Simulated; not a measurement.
The calculation used DFT PBE, scalar-relativistic, plane waves, PAW. All cells share a 420 eV cutoff and Γ-centred k meshes spaced about 0.3 Å⁻¹ or finer (0.25 for metals, 2π included). Collinear spin where magnetic atoms keep a moment.

Temperature and zero-point effects are left out.

Compare these two cells of VCrO4, each relaxed at this level.

A. (ferromagnetic moments up to 1.9 μB)

```cif
data_structure
_symmetry_space_group_name_H-M 'Cmmm'
_symmetry_Int_Tables_number 65
_cell_length_a 6.3542
_cell_length_b 6.4263
_cell_length_c 2.8778
_cell_angle_alpha 90.000
_cell_angle_beta 90.000
_cell_angle_gamma 90.000
_cell_volume 117.51
loop_
_atom_site_label
_atom_site_type_symbol
_atom_site_symmetry_multiplicity
_atom_site_Wyckoff_symbol
_atom_site_fract_x
_atom_site_fract_y
_atom_site_fract_z
_atom_site_occupancy
V1 V 2 a 0.00000 0.00000 0.00000 1
Cr1 Cr 2 c 0.50000 0.00000 0.50000 1
O1 O 4 j 0.50000 0.30275 0.50000 1
O2 O 4 g 0.30061 0.00000 0.00000 1
```

B. (ferromagnetic moments up to 1.8 μB)

```cif
data_structure
_symmetry_space_group_name_H-M 'P-43m'
_symmetry_Int_Tables_number 215
_cell_length_a 4.1312
_cell_length_b 4.1312
_cell_length_c 4.1312
_cell_angle_alpha 90.000
_cell_angle_beta 90.000
_cell_angle_gamma 90.000
_cell_volume 70.50
loop_
_atom_site_label
_atom_site_type_symbol
_atom_site_symmetry_multiplicity
_atom_site_Wyckoff_symbol
_atom_site_fract_x
_atom_site_fract_y
_atom_site_fract_z
_atom_site_occupancy
V1 V 1 a 0.00000 0.00000 0.00000 1
Cr1 Cr 1 b 0.50000 0.50000 0.50000 1
O1 O 4 e 0.75411 0.75411 0.75411 1
```

Question: Which form is favoured at zero pressure, and by what margin per atom?

Answer: A is lower, by 201 meV/atom. A has V and Cr ordered on rutile sites, space group Cmmm (No. 65), 9.8 Å³/atom and no gap on its mesh; B has space group P-43m (No. 215), 11.8 Å³/atom and no gap. Counting O atoms around Cr and V (those within 1.25 times the shortest such distance or 1.15 times the sum of covalent radii), A has V 6, Cr 6 and B has V 4, Cr 4. The denser one is the lower, and pressure would at first widen the difference. In A, around V lie 6 O at 1.91–1.92 Å; around Cr lie 6 O at 1.92–1.95 Å; O on a site of symmetry m2m has 2 V at 1.92 Å and 1 Cr at 1.95 Å; 1 more site not described. In B, around V lie 4 O at 1.76 Å; Cr is surrounded by 4 O at 1.82 Å; O is surrounded by 1 V at 1.76 Å and 1 Cr at 1.82 Å. Both come from trial cells of a structure search. The part of the Crystallography Open Database at hand lists VCrO4 in space groups No. 12, 63; no cell shown has one of them.

No Hubbard U is applied to the open shell of Cr and V. The magnetic state reached may not be the lowest. In such compounds a missing gap is often an artefact of a semilocal functional without U, since the open shell pins the Fermi level. With atoms moved at random, A (by 8 meV/atom) fell into a lower structure. B had no clear such test and can be a saddle point. Some types were kept out of the candidates beforehand, so the set may lack a known form.

Wall times, where recorded: PBE cell relaxation (2 runs, 6 atoms), 90 s to 2.5 min each on one thread; PBE phonon run, 5.1 min on 3 threads. They ran on Arm Neoverse V2. Launch command of the longest: `dft run input.yaml --threads 3 --pin off --max-ram 7680MiB --backend cpu --events-out ev --progress --plain --runs-dir out`. Each time covers all that its run computed. The hosts were shared, and the program was a development build.
